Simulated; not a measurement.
# BiF3-type ScH3

The computed numbers are results of PBE, scalar-relativistic (no spin polarisation) in a plane-wave PAW code at 420 eV, Γ-centred 12×12×12 mesh, 0.05 eV Gaussian smearing. The datasets are the program's generated set soft_2.

```yaml
crystal:
  lattice:
    - [0.00000, 2.37978, 2.37978]
    - [2.37978, 0.00000, 2.37978]
    - [2.37978, 2.37978, 0.00000]
  atoms:
    - { symbol: Sc, position: [0.00000, 0.00000, 0.00000] }
    - { symbol: H, position: [0.50000, 0.50000, 0.50000] }
    - { symbol: H, position: [0.25000, 0.25000, 0.25000] }
    - { symbol: H, position: [0.75000, 0.75000, 0.75000] }
```

The structure was built from a prototype; whether the compound forms in it isn't claimed.

Cell and atoms are those of this level's equilibrium.

The cell has space group Fm-3m (read at 0.01 Å). In it the stress is -0.03, -0.03, -0.03, 0.00, 0.00, 0.00 GPa and the largest force component 0.000 eV/Å. Each change below starts from this cell, without further relaxation. Stress is in GPa, positive in compression, in the order xx, yy, zz, yz, xz, xy; energies are counted from the cell above and are free energies with the smearing's entropy, which match forces and stress in a metal.

Q: What happens when atom 4 (H) is moved by 0.20 Å along y?

A: The energy changes by 72.5 meV per cell, and the force on it along the shift is -0.729 eV/Å (−F/u = 3.64 eV/Å²). Stress: 0.73, 0.83, 0.73, 0.00, 1.18, 0.00.
| atom | Fx (eV/Å) | Fy | Fz |
| --- | --- | --- | --- |
| Sc1 | 0.000 | 0.268 | 0.000 |
| H2 | 0.000 | 0.315 | 0.000 |
| H3 | 0.000 | 0.146 | 0.000 |
| H4 | 0.000 | -0.729 | 0.000 |
In a harmonic crystal the energy would rise by −½F·u = ½ × 3.64 × 0.20² eV = 72.9 meV, which matches.

Q: What stress follows from an engineering strain of -1 % in yy, atoms carried along?

A: 1.06, 1.22, 1.06, 0.00, 0.00, 0.00 GPa; the energy changes by 1.0 meV per cell.
The change of the stress over the strain gives a clamped-atom stiffness of about 125 GPa for this component, a secant value that lies under the elastic constant in tension and over it in compression, by several per cent for each per cent of strain.
In a harmonic crystal the energy would rise by V(½Cε² − σ₀ε), with σ₀ the stress of the unstrained cell, = 1.0 meV, which matches.

Q: What stress follows from an engineering strain of 1 % in zz, atoms carried along?

A: -1.11, -1.11, -1.09, 0.00, 0.00, 0.00 GPa; the energy changes by 1.0 meV per cell.
The change of the stress over the strain gives a clamped-atom stiffness of about 107 GPa for this component, a secant value that lies under the elastic constant in tension and over it in compression, by several per cent for each per cent of strain.

Q: All atoms and the cell are disturbed at random:
```xyz
4
Lattice="0.0247 2.3510 2.3598 2.3595 -0.0076 2.3921 2.3555 2.3793 -0.0036" Properties=species:S:1:pos:R:3 pbc="T T T"
Sc   -0.0012    0.0728    0.0508
H     2.3670    2.2827    2.4124
H     1.1661    1.1538    1.0979
H     3.5776    3.5748    3.5613
```
Give the energy change, the stress and the forces.

A: 47.1 meV per cell; stress 3.25, 3.83, 3.07, 3.43, -0.48, -0.24 GPa.
| atom | Fx (eV/Å) | Fy | Fz |
| --- | --- | --- | --- |
| Sc1 | -0.003 | -0.080 | -0.426 |
| H2 | -0.026 | -0.048 | -0.256 |
| H3 | 0.203 | 0.206 | 0.537 |
| H4 | -0.174 | -0.078 | 0.145 |

Q: All atoms and the cell are disturbed at random:
```
CELL_PARAMETERS angstrom
0.01453 2.39399 2.37508
2.38385 -0.01078 2.40039
2.34720 2.38265 0.02587
ATOMIC_POSITIONS crystal
Sc 0.99212 0.99010 0.01870
H 0.50238 0.50511 0.50455
H 0.25362 0.23305 0.24470
H 0.75188 0.77174 0.73205
```
Give the energy change, the stress and the forces.

A: 32.2 meV per cell; stress 1.42, 0.87, 1.40, -0.79, -2.37, 1.38 GPa.
```
atom  Fx (eV/Å)      Fy      Fz
 Sc1     -0.265  -0.158   0.060
  H2     -0.115  -0.129   0.118
  H3      0.275   0.039   0.123
  H4      0.105   0.248  -0.301
```

1 move too small to change the energy by 0.15 meV is left out.

Timing: 6 timed runs behind this (PBE single point; inputs of 4 atoms) needed 1.2 to 9.4 s of wall time each (median 5.6 s), on 2 threads of Arm Neoverse V2. Launch command: `dft run input.yaml --threads 2 --pin off --max-ram 2662MiB --backend cpu --events-out ev --progress --plain --runs-dir out`. The hosts were shared, so the times are rough. The program was a development build.
